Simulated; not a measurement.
# TiSi8Mo3: from a guess to a relaxed structure

The task: take a trial cell of TiSi8Mo3 to zero force and stress.

Program: an electronic-structure code. Level of theory: DFT PBE, scalar-relativistic, plane waves, PAW. These are calculated values, not measurements.

### Step 1. The structure to begin with

It takes space group Cmmm (No. 65, orthorhombic). Conventional cell: a = 4.567 Å, b = 7.928 Å, c = 9.100 Å, α = 90.00°, β = 90.00°, γ = 90.00°. Ti (site symmetry mmm) is surrounded by 10 Si at 2.62 to 2.64 Å. Around Si (site symmetry m2m) lie 5 Si at 2.63 to 2.66 Å and 3 Ti at 2.63 to 2.64 Å and 2 Mo at 2.64 Å. Around Si (site symmetry m) lie 5 Si at 2.62 to 2.65 Å and 1 Ti at 2.62 Å and 4 Mo at 2.63 to 2.65 Å. Around Si (site symmetry m2m) lie 5 Mo at 2.62 to 2.65 Å and 5 Si at 2.63 to 2.64 Å. Mo (site symmetry mm2) is surrounded by 10 Si at 2.62 to 2.65 Å. Around Mo (site symmetry mmm) lie 10 Si at 2.63 to 2.65 Å.

Structure file:

```
Ti Si Mo
1.0
     2.28333   -3.96424    0.00000
     2.28333    3.96424    0.00000
     0.00000    0.00000    9.10009
Ti Si Mo
1 8 3
Direct
  0.00000 0.00000 0.00000
  0.66766 0.33234 0.00000
  0.16526 0.83474 0.75037
  0.66616 0.33384 0.50000
  0.16526 0.83474 0.24963
  0.33234 0.66766 0.00000
  0.83474 0.16526 0.75037
  0.33384 0.66616 0.50000
  0.83474 0.16526 0.24963
  0.50000 0.50000 0.74941
  0.00000 0.00000 0.50000
  0.50000 0.50000 0.25059
```

The start is the relaxed end of an invented cell (made as: elements ordered on the sites of the Si2Mo type, Ti/Mo on Mo (Cmmm, No. 65)), taken up again for a closer look.

### Step 2. A first look at the guess

The input, input.yaml:

```yaml
crystal:
  lattice:
    - [2.2833278, -3.9642367, 0.0]
    - [2.2833278, 3.9642367, 0.0]
    - [0.0, 0.0, 9.1000944]
  atoms:
    - { symbol: Ti, position: [0.0, 0.0, 0.0] }
    - { symbol: Si, position: [0.667663, 0.332337, 0.0] }
    - { symbol: Si, position: [0.165265, 0.834735, 0.750372] }
    - { symbol: Si, position: [0.666159, 0.333841, 0.5] }
    - { symbol: Si, position: [0.165265, 0.834735, 0.249628] }
    - { symbol: Si, position: [0.332337, 0.667663, 0.0] }
    - { symbol: Si, position: [0.834735, 0.165265, 0.750372] }
    - { symbol: Si, position: [0.333841, 0.666159, 0.5] }
    - { symbol: Si, position: [0.834735, 0.165265, 0.249628] }
    - { symbol: Mo, position: [0.5, 0.5, 0.749406] }
    - { symbol: Mo, position: [0.0, 0.0, 0.5] }
    - { symbol: Mo, position: [0.5, 0.5, 0.250594] }
basis:
  ecutwfc: 420
kpoints:
  mp_grid: { grid: [4, 4, 2] }
hamiltonian:
  xc: pbe
scf:
  occupations: { method: gaussian, width: 0.1 }
  lower_state_search: "off"
output:
  forces: true
  stress: true
  eigenvalues: true
```

Run with:

```bash
dft run input.yaml --threads 4 --pin off --max-ram 8192MiB --backend cpu --events-out ev --progress --plain --runs-dir out
```

What it wrote, shortened:

```text
Warning: RAYON_NUM_THREADS=4 ignored (pool sized by the plan → 4); use --threads N
[...]
Pseudopotentials: kind: paw
Pseudopotential: Ti, paw, valence charge 12, recommended cutoff 420 eV (normal), Ti.paw
Pseudopotential: Si, paw, valence charge 4, recommended cutoff 420 eV (normal), Si.paw
Pseudopotential: Mo, paw, valence charge 14, recommended cutoff 420 eV (normal), Mo.paw
Functional definition: PBE
[...]
Crystal: 12 atoms, lattice volume = 164.742 Å³
Basis set: ecut = 420 eV, 3225 PW (Γ), exchange–correlation on 64×64×128 points (8 copies of the dense FFT grid, shifted against one another)
Bands: 55, of which v1, the nominal top of the filled ones, is band 43 counted from 1 (42 counted from 0)
Symmetry: 8 space group operations
Space group: Cmmm (ITA 65), of the structure as read, at distance tolerance 5.5e-5 Å
k-points: 14 of 32
[...]
SCF iter   1: F=—  HF=-22459.858060 eV  |F-HF|=—  |Δ(HF+E_count)|=         —  Δρ=7.30e-3  dr2=1.96e-1  ethr=1.77e-3  ⟨swp⟩=6.8  Hψ=3154  notcnv=0
[...]
SCF iter   7: F=-22459.837076 eV  HF=-22459.837076 eV  |F-HF|=4.57e-9  |Δ(HF+E_count)|=   5.38e-8  Δρ=2.24e-6  dr2=8.22e-9  ethr=1.16e-10  ⟨swp⟩=11.1  Hψ=3278  notcnv=0
[...]
SCF converged after 7 iterations
Free energy (F): -22459.837076 eV
[...]
E sigma→0 (E₀):  -22459.824829 eV
Entropy (-TS):   -0.024493 eV (-2.041 meV/atom)
Fermi energy:    14.697574 eV
[...]
--- Forces (eV/Å), atoms counted from 1 ---
  atom   1  Ti     0.00000000     0.00000000     0.00000000
  atom   2  Si     0.00000000     0.21726372     0.00000000
  atom   3  Si     0.00000000     0.06966333    -0.07075536
  atom   4  Si     0.00000000     0.06888452     0.00000000
  atom   5  Si     0.00000000     0.06966333     0.07075536
  atom   6  Si     0.00000000    -0.21726372     0.00000000
  atom   7  Si    -0.00000000    -0.06966333    -0.07075536
  atom   8  Si     0.00000000    -0.06888452     0.00000000
[...]
--- Stress (GPa, compression-positive) ---
        0.294850       0.000000       0.000000
        0.000000      -0.518932       0.000000
        0.000000       0.000000       0.665299
  P = ⅓ Tr σ = 0.1471 GPa (1.471 kbar)
--- Band table (eV; the first three rows and the last of 14) ---
[...]
```

Wall time 2.8 s (4 threads of Intel Xeon Platinum 8259CL at 2.50GHz (Skylake/Cascade Lake), shared host); peak memory 0.66 GiB.

Read-out: pressure 0.1 GPa, largest force 0.22 eV/Å, gap on this mesh none (metal). The relaxation goes to the converged mesh at once.

### Step 3. Spin check on a coarse mesh

Edit input.yaml of step 2 so:

```diff
@@ -6,3 +6,3 @@
   atoms:
-    - { symbol: Ti, position: [0.0, 0.0, 0.0] }
+    - { symbol: Ti, position: [0.0, 0.0, 0.0], spin: 1.0 }
     - { symbol: Si, position: [0.667663, 0.332337, 0.0] }
@@ -15,5 +15,5 @@
     - { symbol: Si, position: [0.834735, 0.165265, 0.249628] }
-    - { symbol: Mo, position: [0.5, 0.5, 0.749406] }
-    - { symbol: Mo, position: [0.0, 0.0, 0.5] }
-    - { symbol: Mo, position: [0.5, 0.5, 0.250594] }
+    - { symbol: Mo, position: [0.5, 0.5, 0.749406], spin: 1.0 }
+    - { symbol: Mo, position: [0.0, 0.0, 0.5], spin: 1.0 }
+    - { symbol: Mo, position: [0.5, 0.5, 0.250594], spin: 1.0 }
 basis:
@@ -31 +31,4 @@
   eigenvalues: true
+  populations: true
+magnetization:
+  spin_polarized: true
```

Run with:

```bash
dft run input.yaml --threads 4 --pin off --max-ram 8192MiB --backend cpu --events-out ev --progress --plain --runs-dir out
```

What it wrote, shortened:

```text
[...]
SCF converged after 16 iterations
Magnetization: 0.0000 μB (43.0000 up, 43.0000 down)
Absolute magnetization: 0.0000 μB (∫|ρ↑−ρ↓|, with the PAW one-centre terms)
Spin contamination: 0.0000 ħ² per cell (⟨S²⟩ above its minimum at these occupations)
[...]
Free energy (F): -22459.837076 eV
[...]
E sigma→0 (E₀):  -22459.824829 eV
Entropy (-TS):   -0.024493 eV (-2.041 meV/atom)
Fermi energy:    14.697584 eV
[...]
--- Forces (eV/Å), atoms counted from 1 ---
  atom   1  Ti     0.00000000     0.00000000     0.00000000
  atom   2  Si     0.00000000     0.21726673     0.00000000
  atom   3  Si     0.00000000     0.06965260    -0.07075812
  atom   4  Si     0.00000000     0.06887233     0.00000000
  atom   5  Si     0.00000000     0.06965260     0.07075812
  atom   6  Si     0.00000000    -0.21726673     0.00000000
  atom   7  Si    -0.00000000    -0.06965260    -0.07075812
  atom   8  Si     0.00000000    -0.06887233     0.00000000
[...]
--- Stress (GPa, compression-positive) ---
        0.294905       0.000000       0.000000
        0.000000      -0.518930       0.000000
        0.000000       0.000000       0.665381
  P = ⅓ Tr σ = 0.1471 GPa (1.471 kbar)
--- Band table (eV; the first three rows and the last of 28) ---
[...]
--- Löwdin populations: 12 sites ---
  site symbol       q [e]    m [muB]
     0     Ti     11.6023     0.0000
     1     Si      4.0053    -0.0000
     2     Si      3.9325    -0.0000
     3     Si      3.8801    -0.0000
     4     Si      3.9325    -0.0000
     5     Si      4.0053    -0.0000
     6     Si      3.9325    -0.0000
     7     Si      3.8801    -0.0000
     8     Si      3.9325    -0.0000
     9     Mo     14.0129     0.0000
    10     Mo     14.0284     0.0000
    11     Mo     14.0129     0.0000
  spilling = 0.009799 (of n_electrons = 86.000000)
```

It took 9.4 s on 4 threads of Intel Xeon Platinum 8259CL at 2.50GHz (Skylake/Cascade Lake), shared host; peak memory 0.75 GiB.

Site by site:

| atom | Löwdin electrons |
| --- | --- |
| Ti1 | 11.60 |
| Si2 | 4.01 |
| Si3 | 3.93 |
| Si4 | 3.88 |
| Si5 | 3.93 |
| Si6 | 4.01 |
| Si7 | 3.93 |
| Si8 | 3.88 |
| Si9 | 3.93 |
| Mo10 | 14.01 |
| Mo11 | 14.03 |
| Mo12 | 14.01 |

The Löwdin counts miss 0.84 of the 86 electrons, which the atomic orbitals do not span, so they are no charges.

The same cell is solved with trial moments on Mo and Ti. The largest site moment that stays is 0.00 μB and the cell's total 0.00 μB. The workflow keeps spin only above 0.25 μB on a site, so the next run goes without spin.

### Step 4. Final relaxation

The input, input.yaml:

```yaml
crystal:
  lattice:
    - [2.2833278, -3.9642367, 0.0]
    - [2.2833278, 3.9642367, 0.0]
    - [0.0, 0.0, 9.1000944]
  atoms:
    - { symbol: Ti, position: [0.0, 0.0, 0.0] }
    - { symbol: Si, position: [0.667663, 0.332337, 0.0] }
    - { symbol: Si, position: [0.165265, 0.834735, 0.750372] }
    - { symbol: Si, position: [0.666159, 0.333841, 0.5] }
    - { symbol: Si, position: [0.165265, 0.834735, 0.249628] }
    - { symbol: Si, position: [0.332337, 0.667663, 0.0] }
    - { symbol: Si, position: [0.834735, 0.165265, 0.750372] }
    - { symbol: Si, position: [0.333841, 0.666159, 0.5] }
    - { symbol: Si, position: [0.834735, 0.165265, 0.249628] }
    - { symbol: Mo, position: [0.5, 0.5, 0.749406] }
    - { symbol: Mo, position: [0.0, 0.0, 0.5] }
    - { symbol: Mo, position: [0.5, 0.5, 0.250594] }
basis:
  ecutwfc: 420
kpoints:
  mp_grid: { grid: [10, 10, 4] }
hamiltonian:
  xc: pbe
scf:
  occupations: { method: gaussian, width: 0.1 }
output:
  forces: true
  stress: true
  eigenvalues: true
  write_density: true
  write_potential: true
  elf: true
  volumetric_format: npy
relax:
  adjacent_minimum: "off"
  f_tol: 0.01
  max_steps: 80
  cell: { stress_tol: 0.05 }
```

Run with:

```bash
dft run input.yaml --threads 4 --pin off --max-ram 8192MiB --backend cpu --events-out ev --progress --plain --runs-dir out
```

What it wrote, shortened:

```text
Warning: RAYON_NUM_THREADS=4 ignored (pool sized by the plan → 4); use --threads N
[...]
Pseudopotentials: kind: paw
Pseudopotential: Ti, paw, valence charge 12, recommended cutoff 420 eV (normal), Ti.paw
Pseudopotential: Si, paw, valence charge 4, recommended cutoff 420 eV (normal), Si.paw
Pseudopotential: Mo, paw, valence charge 14, recommended cutoff 420 eV (normal), Mo.paw
Functional definition: PBE
[...]
Crystal: 12 atoms, lattice volume = 164.742 Å³
Basis set: ecut = 420 eV, 3225 PW (Γ), exchange–correlation on 64×64×128 points (8 copies of the dense FFT grid, shifted against one another)
Bands: 55, of which v1, the nominal top of the filled ones, is band 43 counted from 1 (42 counted from 0)
Symmetry: 8 space group operations
Space group: Cmmm (ITA 65), of the structure as read, at distance tolerance 5.5e-5 Å
k-points: 93 of 400
[...]
--- Relaxed structure (1 steps of the walk, 1 accepted, 1 SCFs on fresh bases) ---
  F+E_penalty+E_count = -22459.87970863 eV   max|allowed force component| = 8.424e-4 eV/Å   (the final SCF, on the basis selected at the relaxed cell)
  cell:  # Å, volume = 164.7418 Å³
    - [2.2833278, -3.9642367, 0.0]
    - [2.2833278, 3.9642367, 0.0]
    - [0.0, 0.0, 9.1000944]
  atoms:
    - { symbol: Ti, position: [0.0, 0.0, 0.0] }
    - { symbol: Si, position: [0.667663, 0.332337, 0.0] }
    - { symbol: Si, position: [0.16526500000000005, 0.834735, 0.750372] }
    - { symbol: Si, position: [0.666159, 0.33384100000000005, 0.5] }
    - { symbol: Si, position: [0.16526500000000005, 0.834735, 0.249628] }
    - { symbol: Si, position: [0.332337, 0.667663, 0.0] }
    - { symbol: Si, position: [0.834735, 0.16526500000000005, 0.750372] }
    - { symbol: Si, position: [0.33384100000000005, 0.666159, 0.5] }
    - { symbol: Si, position: [0.834735, 0.16526500000000005, 0.249628] }
    - { symbol: Mo, position: [0.5, 0.5, 0.749406] }
    - { symbol: Mo, position: [0.0, 0.0, 0.5] }
    - { symbol: Mo, position: [0.5, 0.5, 0.250594] }
```

Wall time 36 s (4 threads of Intel Xeon Platinum 8259CL at 2.50GHz (Skylake/Cascade Lake), shared host); peak memory 1 GiB.

The steps of the relaxation:

```
step  E - E(step 1) (eV/cell)  largest force component (eV/Å)  pressure (GPa)  volume (Å³)
   1                   0.0000                          0.0008            0.00       164.74
   2                   0.0000                          0.0008            0.00       164.74
```

Step 1 is the start. Step 2 repeats the geometry before it on a plane-wave basis chosen anew for that cell, so its energy need not be comparable with the rows above.

Lengths and angles in the start's conventional setting:

|  | before | after | change |
| --- | --- | --- | --- |
| a (Å) | 4.567 | 4.567 | 0.0 % |
| b (Å) | 7.928 | 7.928 | 0.0 % |
| c (Å) | 9.100 | 9.100 | 0.0 % |
| volume (Å³/atom) | 13.73 | 13.73 | 0.0 % |
| shortest distance (Å) | 2.621 | 2.621 | 0.0 % |
| space group (0.01 Å) | Cmmm | Cmmm | same |

Forces and stress were held to the start's 8 operations: a distortion of lower symmetry was not tested.

The maps below are laid out on this run's own conventional cell (a, b, c = 4.567, 7.928, 9.100 Å).

Density in a lattice plane of the grid's cell (edges 7.93 and 9.10 Å, at 0.000 of the third edge), which holds Ti and Si and Mo.

Ten even steps from ' ' (0.06 e/Å³) to '@' (10.21 e/Å³):
```
**--                                  --
                                        
                                        
                  --++--                
                ..++**++..              
                  --++--                
                                        
..                                      
++--                                  --
**++..                              ..++
++--                                  --
..                                      
                                        
                  --++--                
                ..++**++..              
                  --++--                
                                        
                                        
**--                                  --
@@##..                              ..##
```
Columns run along the first of these edges and rows up along the second, over one cell in 20 and 20 even steps from the bottom left corner. Atoms in the plane (fractional): Ti at (0.00, 0.00), Si at (0.33, 0.00), Si at (0.83, 0.75), Si at (0.33, 0.50), Si at (0.83, 0.25), Si at (0.67, 0.00), Si at (0.17, 0.75), Si at (0.67, 0.50), Si at (0.17, 0.25), Mo at (0.50, 0.75), Mo at (0.00, 0.50), Mo at (0.50, 0.25).

ELF in the same plane.

Values, 12 rows by 10 columns:
```
0.46 0.17 0.64 0.60 0.72 0.40 0.72 0.60 0.64 0.17
0.39 0.71 0.65 0.58 0.26 0.59 0.26 0.58 0.65 0.71
0.47 0.26 0.32 0.73 0.51 0.31 0.51 0.73 0.32 0.26
0.37 0.69 0.60 0.62 0.27 0.60 0.27 0.62 0.60 0.69
0.61 0.27 0.60 0.61 0.70 0.37 0.70 0.61 0.60 0.27
0.23 0.50 0.73 0.33 0.24 0.45 0.24 0.33 0.73 0.50
0.61 0.27 0.60 0.61 0.70 0.37 0.70 0.61 0.60 0.27
0.37 0.69 0.60 0.62 0.27 0.60 0.27 0.62 0.60 0.69
0.47 0.26 0.32 0.73 0.51 0.31 0.51 0.73 0.32 0.26
0.39 0.71 0.65 0.58 0.26 0.59 0.26 0.58 0.65 0.71
0.46 0.17 0.64 0.60 0.72 0.40 0.72 0.60 0.64 0.17
0.00 0.39 0.76 0.35 0.27 0.48 0.27 0.35 0.76 0.39
```
Columns run along the first of these edges and rows up along the second, over one cell in 10 and 12 even steps from the bottom left corner. Atoms in the plane (fractional): Ti at (0.00, 0.00), Si at (0.33, 0.00), Si at (0.83, 0.75), Si at (0.33, 0.50), Si at (0.83, 0.25), Si at (0.67, 0.00), Si at (0.17, 0.75), Si at (0.67, 0.50), Si at (0.17, 0.25), Mo at (0.50, 0.75), Mo at (0.00, 0.50), Mo at (0.50, 0.25).

Both are smooth fields of the valence electrons: close to the nuclei they are not physical.

Outside the cores ELF peaks at 0.79 on the Si–Mo line, 0.9 Å from Si; 0.78 on the Si–Ti line, 0.9 Å from Si; 0.73 on the Si–Si line, 1.0 Å from Si.

### Step 5. Variant: mp_grid.grid [3, 3, 1], xc lda, accuracy high, ecutwfc left out

Edit input.yaml of step 4 so:

```diff
@@ -18,8 +18,6 @@
     - { symbol: Mo, position: [0.5, 0.5, 0.250594] }
-basis:
-  ecutwfc: 420
 kpoints:
-  mp_grid: { grid: [10, 10, 4] }
+  mp_grid: { grid: [3, 3, 1] }
 hamiltonian:
-  xc: pbe
+  xc: lda
 scf:
@@ -28,12 +26,4 @@
   forces: true
+  eigenvalues: true
   stress: true
-  eigenvalues: true
-  write_density: true
-  write_potential: true
-  elf: true
-  volumetric_format: npy
-relax:
-  adjacent_minimum: "off"
-  f_tol: 0.01
-  max_steps: 80
-  cell: { stress_tol: 0.05 }
+accuracy: high
```

Run with:

```bash
dft run input.yaml --threads 4 --pin off --max-ram 8192MiB --backend cpu --events-out ev --progress --plain --runs-dir out
```

What it wrote, shortened:

```text
Warning: RAYON_NUM_THREADS=4 ignored (pool sized by the plan → 4); use --threads N
[...]
Pseudopotentials: kind: paw
Pseudopotential: Ti, paw, valence charge 12, recommended cutoff 420 eV (normal), Ti.paw
Pseudopotential: Si, paw, valence charge 4, recommended cutoff 420 eV (normal), Si.paw
Pseudopotential: Mo, paw, valence charge 14, recommended cutoff 420 eV (normal), Mo.paw
Functional definition: SPW92
[...]
Crystal: 12 atoms, lattice volume = 164.742 Å³
Basis set: ecut = 420 eV, 3225 PW (Γ)
Bands: 55, of which v1, the nominal top of the filled ones, is band 43 counted from 1 (42 counted from 0)
Symmetry: 8 space group operations
Space group: Cmmm (ITA 65), of the structure as read, at distance tolerance 5.5e-5 Å
k-points: 4 of 9
[...]
SCF iter   1: F=—  HF=-21855.164521 eV  |F-HF|=—  |Δ(HF+E_count)|=         —  Δρ=9.02e-3  dr2=1.78e-1  ethr=1.77e-3  ⟨swp⟩=6.5  Hψ=881  notcnv=0
[...]
SCF iter   8: F=-21855.135328 eV  HF=-21855.135328 eV  |F-HF|=1.46e-11  |Δ(HF+E_count)|=  2.51e-10  Δρ=1.76e-7  dr2=4.58e-11  ethr=1.00e-12  ⟨swp⟩=5.0  Hψ=696  notcnv=0
[...]
SCF converged after 8 iterations
Free energy (F): -21855.135328 eV
[...]
E sigma→0 (E₀):  -21855.122657 eV
Entropy (-TS):   -0.025341 eV (-2.112 meV/atom)
Fermi energy:    14.287759 eV
[...]
--- Forces (eV/Å), atoms counted from 1 ---
  atom   1  Ti    -0.00000000     0.00000000     0.00000000
  atom   2  Si     0.00000000     0.13987438     0.00000000
  atom   3  Si     0.00000000     0.31376524    -0.03353312
  atom   4  Si     0.00000000     0.27504986     0.00000000
  atom   5  Si     0.00000000     0.31376524     0.03353312
  atom   6  Si     0.00000000    -0.13987438     0.00000000
  atom   7  Si     0.00000000    -0.31376524    -0.03353312
  atom   8  Si     0.00000000    -0.27504986     0.00000000
[...]
--- Stress (GPa, compression-positive) ---
       -3.577513       0.000000       0.000000
        0.000000      -7.127432       0.000000
        0.000000       0.000000     -15.059795
  P = ⅓ Tr σ = -8.5882 GPa (-85.882 kbar)
--- Band table (eV) ---
[...]
```

Wall time 1.6 s (4 threads of Intel Xeon Platinum 8259CL at 2.50GHz (Skylake/Cascade Lake), shared host); peak memory 0.53 GiB.

| run | ending | energy change | pressure (GPa) | gap (eV) | force (eV/Å) | cycles | time |
| --- | --- | --- | --- | --- | --- | --- | --- |
| step 4 | converged | - | 0.0 | 0.00 | 0.00 | - | 36 s |
| variant | converged | not comparable | -8.6 | 0.00 | 0.32 | 8 | 1.6 s |

A change of functional puts the total energy on another scale; the pressure goes from 0.0 to -8.6 GPa and the largest force goes from 0.00 to 0.32 eV/Å. The k-point mesh and accuracy level changed too.

### Step 6. What came out

| quantity | value |
| --- | --- |
| symmetry at the end (tolerance 0.05 Å) | space group Cmmm (No. 65) |
| conventional cell | a = 4.567 Å, b = 7.928 Å, c = 9.100 Å, α = 90.00°, β = 90.00°, γ = 90.00° |
| volume | 13.73 Å³/atom |
| energy over the elements | -0.47 eV/atom |
| gap on the mesh | none (metal) |

**Reading.** The space group Cmmm (No. 65) is kept, at nearly the size of the first guess. It lies below the elements, which doesn't yet make it stable: competing phases were not computed in this session. No finished test with a distortion of lower symmetry is shown, so the end may be a saddle point. Other magnetic orders were not searched.
